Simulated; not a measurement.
# Calculated with an electronic-structure code: YSn₃, settings compared

Input:

```yaml
crystal:
  lattice:
    - [4.66245466, -0.04873723, 0.0065938]
    - [-0.04873723, 4.69492151, 0.05124192]
    - [0.0065938, 0.05124192, 4.76749888]
  atoms:
    - { symbol: "Y", position: [0.942762, 0.91615, 0.990584] }
    - { symbol: Sn, position: [0.983716, 0.489619, 0.403781] }
    - { symbol: Sn, position: [0.410323, 0.911781, 0.492487] }
    - { symbol: Sn, position: [0.498528, 0.575208, 0.036359] }
kpoints:
  mp_grid: { grid: [4, 4, 4], shift: [0.0, 0.5, 0.0] }
magnetization:
  spin_polarized: false
scf:
  occupations: { method: fermi_dirac }
hamiltonian:
  pseudopotentials: { kind: paw }
  xc: pbesol
basis:
  ecutwfc: 420
output:
  forces: true
  stress: true
  eigenvalues: true
  write_density: true
  write_potential: true
  elf: true
  volumetric_format: npy
```

Launch command:

```bash
dft run input.yaml --threads 1 --pin off --max-ram 2560MiB --backend cpu --events-out ev --progress --plain --runs-dir out
```

Origin of the cell: a known structure type with other elements, at an estimated volume, so it need not be a known compound.

The smearing width isn't typed, so it takes its default of 0.1 eV.

Output of this run (shortened):

```
Pseudopotentials: kind: paw
Pseudopotential: Y, paw, valence charge 11, recommended cutoff 420 eV (normal), Y.paw
Pseudopotential: Sn, paw, valence charge 14, recommended cutoff 420 eV (normal), Sn.paw
Functional definition: PBEsol
  exchange = pbesol_x
  correlation = pbesol_c
Crystal: 4 atoms, lattice volume = 104.336 Å³
Basis set: ecut = 420 eV, 2033 PW (Γ), exchange–correlation on 64×64×64 points (8 copies of the dense FFT grid, shifted against one another)
Bands: 32, of which v1, the nominal top of the filled ones, is band 27 counted from 1 (26 counted from 0)
Symmetry: 1 space group operations
Space group: P1 (ITA 1), of the structure as read, at distance tolerance 4.7e-5 Å
k-points: 32 of 64 (time reversal used)
[… 4 lines left out …]
Initial density: superposition of atomic densities (neutral atoms: chi_scale 0, normalization atom), corrected by the library's trained network
Functional: x = pbesol(κ = 0.804, μ = 0.123457), c = pbesol(β = 0.046)
SCF iter   1: F=—  HF=-21644.017074 eV  Δρ=3.91e-3  dr2=1.36e-2
SCF iter   2: F=—  HF=-21644.014780 eV  Δρ=2.06e-3  dr2=4.50e-3
SCF iter   3: F=—  HF=-21644.013944 eV  Δρ=4.80e-4  dr2=4.13e-4
SCF iter   4: F=—  HF=-21644.013885 eV  Δρ=1.21e-4  dr2=2.59e-5
SCF iter   5: F=—  HF=-21644.013884 eV  Δρ=3.28e-5  dr2=1.70e-6
SCF iter   6: F=—  HF=-21644.013884 eV  Δρ=1.11e-5  dr2=2.06e-7
SCF iter   7: F=-21644.013884 eV  HF=-21644.013884 eV  Δρ=3.48e-6  dr2=2.23e-8
SCF 1 converged in 7 iterations: F = -21644.013884 eV  dr2 = 2.23e-8
SCF converged after 7 iterations
Free energy (F): -21644.013884 eV
Harris-Foulkes:  -21644.013884 eV  (|F-HF|=8.23e-9)
Internal energy: -21643.929347 eV  (E = F + TS)
E sigma→0 (E₀):  -21643.971616 eV
Entropy (-TS):   -0.084537 eV (-21.134 meV/atom)
Fermi energy:    11.712084 eV
--- Per-component energies (eV) ---
  E_band       = -318.413094
  E_kinetic    = 878.254583
  E_local      = -3351.123477  (includes V_loc(G=0)·N_el)
  E_nonlocal   = -39.187545
  E_hartree    = 1904.065665
  E_xc         = -1314.974137
  E_vxc        = -496.177144  (∫ρ·V_xc dr)
  E_paw        = -14968.564882  (= ΣΔE_a)
  E_vpaw       = -1118.312311  (= ΣTr[D̂ρ^β])
  E_aug_tail   = 0.000001  (compensation charges beyond the density's cutoff)
  E_ewald      = -4753.402847
  E_core_change = 1.003292  (= ΣΔE_core)
  E_smearing   = -0.084537  (= −TS)
  Σ components = -21644.013884   (vs F -21644.013884, Δ=0.00e0)
--- Forces (eV/Å), atoms counted from 1 ---
  atom   1  Y      1.886521     3.950259    -1.889893
  atom   2  Sn    -0.139397    -2.432268     2.317805
  atom   3  Sn     0.798459     2.202008     0.915574
  atom   4  Sn    -2.545566    -3.719978    -1.343524
  max |Σ_I F_I| component: 3.78e-5 eV/Å
--- Stress (GPa, compression-positive) ---
       12.843078       5.911597       1.437615
        5.911596      10.661204      -2.653854
        1.437614      -2.653855       7.252187
  P = ⅓ Tr σ = 10.2522 GPa (102.522 kbar)
```

The same input was run again with these changes:

1. `basis.ecutrho_ratio` default → 6
2. `scf.initial_density.chi_scale` default → 0.0; `scf.occupations.method` fermi_dirac → tetrahedron_uncorrected
3. `scf.occupations.method` fermi_dirac → tetrahedron
4. `kpoints.mp_grid.grid` [4, 4, 4] → [1, 1, 1]; `scf.max_iter` default → 100

```
 run        end  SCF iterations  P (GPa)  max force component (eV/Å)  moment (μB)  ΔE(σ→0) (meV/atom)
base  converged               7    10.25                       3.950            –                   0
   1  converged               7    10.25                       3.950            –                0.00
   2  converged               9    10.34                       3.961            –               20.51
   3  converged               7    10.20                       3.986            –               -2.24
   4  converged               9    14.37                       3.854            –              838.71
```

Energies are compared only where functional, datasets, charge and starting cell are the same.

Not properties of the system: run 4 (one k-point for a small cell).

Caveats of the base run: no moments, though an odd count or open d shells may carry them; the k mesh is coarse if the cell is a metal.

Run 3: forces and stress under tetrahedra may miss the slope of the energy.

The base run ran for 11 s on 1 thread of Arm Neoverse V2, on a shared host, peak memory 0.36 GiB, from the program's own first density.
